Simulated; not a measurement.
Method: DFT PBE, scalar-relativistic, plane waves, PAW. All cells share a 420 eV cutoff and Γ-centred k meshes spaced at most about 0.3 Å⁻¹ (about 0.25 or finer for metals, 2π included). No spin polarisation.

Each guess is relaxed in cell and atoms at zero pressure, on a coarse mesh first where it starts far from rest and then on a converged one. The steps can't lower the symmetry of the start, but it can rise. Energies are static (0 K, no zero-point motion).

Two unrelaxed guesses for Si2Sn3:

A.

```yaml
crystal:
  lattice:
    - [3.03910, 0.00000, 0.00000]
    - [-1.51955, 2.63194, 0.00000]
    - [0.00000, 0.00000, 28.65620]
  atoms:
    - { symbol: Si, position: [0.33333, 0.66667, 0.90000] }
    - { symbol: Si, position: [0.33333, 0.66667, 0.10000] }
    - { symbol: Si, position: [0.33333, 0.66667, 0.50000] }
    - { symbol: Si, position: [0.66667, 0.33333, 0.00000] }
    - { symbol: Sn, position: [0.33333, 0.66667, 0.70000] }
    - { symbol: Sn, position: [0.33333, 0.66667, 0.30000] }
    - { symbol: Sn, position: [0.66667, 0.33333, 0.80000] }
    - { symbol: Sn, position: [0.66667, 0.33333, 0.20000] }
    - { symbol: Sn, position: [0.66667, 0.33333, 0.40000] }
    - { symbol: Sn, position: [0.66667, 0.33333, 0.60000] }
```

B.

```yaml
crystal:
  lattice:
    - [0.00000, 2.36758, 11.00075]
    - [2.20015, 0.00000, 11.00075]
    - [2.20015, 2.36758, 0.00000]
  atoms:
    - { symbol: Si, position: [0.30000, 0.30000, 0.70000] }
    - { symbol: Si, position: [0.70000, 0.70000, 0.30000] }
    - { symbol: Sn, position: [0.90000, 0.90000, 0.10000] }
    - { symbol: Sn, position: [0.10000, 0.10000, 0.90000] }
    - { symbol: Sn, position: [0.50000, 0.50000, 0.50000] }
```

Problem. Which guess leads to the lower structure, and by how much?

Solution. B ends lower, by 13 meV/atom. A: P-6m2 at 22.9 Å³/atom → P-6m2 at 24.0 Å³/atom; B: Fmmm at 22.9 Å³/atom → I4/mmm at 22.9 Å³/atom. Counting Si atoms around Sn (those within 1.25 times the shortest such distance or 1.15 times the sum of covalent radii; the shortest distance is added where it is long for a bond; a slash parts the counts of unlike sites), the end of A has Sn 2 from 4.4 Å/3/3+1 from 3.0 Å and the end of B has Sn 5 from 3.0 Å/2+8 from 4.6 Å. End of A. Conventional cell: a = 3.632 Å, c = 21.002 Å. Si on a site of symmetry 3m is surrounded by 3 Si at 2.51 Å, 1 Si at 2.77 Å and 3 Sn at 2.99 Å; around Si on a site of symmetry -6m2 lie 6 Sn at 2.76 Å; around Sn on its first site lie 6 Sn at 3.30–3.36 Å and 6 Sn at 3.63 Å; 3 more sites not described. End of B. Conventional cell: a = 3.356 Å, c = 20.343 Å. Si has 4 Si at 2.53 Å and 5 Sn at 3.04–3.20 Å; around Sn on a site of symmetry 4mm lie 5 Si at 3.04–3.20 Å and 8 Sn at 3.36–3.44 Å; around Sn on a site of symmetry 4/mmm lie 12 Sn at 3.36–3.44 Å.

Ends held by symmetry can be saddle points. Neither end is the lowest form computed: that has space group P6_3/mmc (No. 194) and lies 55 meV/atom below the better end. Even the lowest of the cells shown lies +0.26 eV/atom against the elements. The k mesh leaves some 4 meV/atom of noise in the energy of each metallic cell. Some candidate types were left out of the draw beforehand, so a known form may be missing.
